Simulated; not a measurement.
# KFe2As2 (I4/mmm): equation of state

One table from this session's results is given with a row withheld; the runs are named, their logs left out.

Method: DFT PBE, scalar-relativistic, plane waves, PAW.

Spin polarisation is switched off on purpose; where the compound carries moments, volume, stiffness and gap are then not the real material's.

## Starting point

The structure is tetragonal, space group I4/mmm (No. 139). The conventional cell has a = 3.782 Å, b = 3.782 Å, c = 13.883 Å, α = 90.00°, β = 90.00°, γ = 90.00°. Around K (site symmetry 4/mmm) lie 8 As at 3.42 Å and 4 K at 3.78 Å. Around Fe (site symmetry -4m2) lie 4 As at 2.32 Å. As (site symmetry 4mm) has 4 Fe at 2.32 Å as nearest neighbours.

Coordinates:

```
CELL_PARAMETERS angstrom
-1.89099 1.89099 6.94157
1.89099 -1.89099 6.94157
1.89099 1.89099 -6.94157
ATOMIC_POSITIONS crystal
K 0.00000 0.00000 0.00000
Fe 0.75000 0.25000 0.50000
Fe 0.25000 0.75000 0.50000
As 0.34692 0.34692 0.00000
As 0.65308 0.65308 0.00000
```

An earlier run at PBE left this cell at 19.858 Å³/atom and 0.03 GPa (14×14×14 mesh).

Volume factors to run: 0.980, 1.020, 0.960, 1.040.

Set-up of the first run:

Contents of input.yaml:

```yaml
crystal:
  lattice:
    - [-1.8783022363, 1.8783022363, 6.8949776045]
    - [1.8783022363, -1.8783022363, 6.8949776045]
    - [1.8783022363, 1.8783022363, -6.8949776045]
  atoms:
    - { symbol: K, position: [0.0, 0.0, 0.0] }
    - { symbol: Fe, position: [0.75, 0.25, 0.5] }
    - { symbol: Fe, position: [0.25, 0.75, 0.5] }
    - { symbol: As, position: [0.3469227992, 0.3469227992, 0.0] }
    - { symbol: As, position: [0.6530772008, 0.6530772008, 0.0] }
basis:
  ecutwfc: 420
  ecutrho_ratio: 4
kpoints:
  mp_grid: { grid: [14, 14, 14] }
hamiltonian:
  xc: pbe
scf:
  occupations: { method: gaussian, width: 0.05 }
output:
  forces: true
  stress: true
  eigenvalues: true
relax:
  f_tol: 0.01
  max_steps: 40
  cell: { stress_tol: 0.1, fix: [volume] }
```

On the command line:

```console
$ dft run input.yaml --threads 1 --pin off --max-ram 2560MiB --backend cpu --events-out ev --progress --plain --runs-dir out
```

Among the steps run: At 0.980 of the relaxed volume; Scaling the volume by 1.020; At 0.960 of the relaxed volume; Volume × 1.040.

One table of the session follows, with a row left open; its other results are not shown here.

It belongs to the step «The fit». 

| volume (Å³/atom) | energy (meV/atom) | pressure (GPa) |
| --- | --- | --- |
| 19.063 | 4.73 | 1.96 |
| 19.460 | 1.18 | 0.95 |
| 19.858 | 0.00 | 0.03 |
| 20.255 | ? | ? |
| 20.652 | 3.70 | -1.46 |

Estimate the missing values for volume (Å³/atom) = 20.255.

Worked estimate for «energy (meV/atom)». A straight line through the neighbours (19.858, 0.00) and (20.652, 3.70) gives 0.00 + (3.70 − 0.00) × (20.255 − 19.858) / (20.652 − 19.858) = 1.85; a parabola fitted to 3 rows on both sides gives 0.84.

As computed: energy (meV/atom): 0.92; pressure (GPa): -0.76. In «energy (meV/atom)» the line misses by +0.93 and the parabola by -0.08.

Time and hardware: 5 of the runs behind this (inputs of 5 atoms) needed 3.7 to 5 min of wall time each (median 4 min), on one thread of Arm Neoverse V1. The hosts were shared with other jobs. The program was a development build.
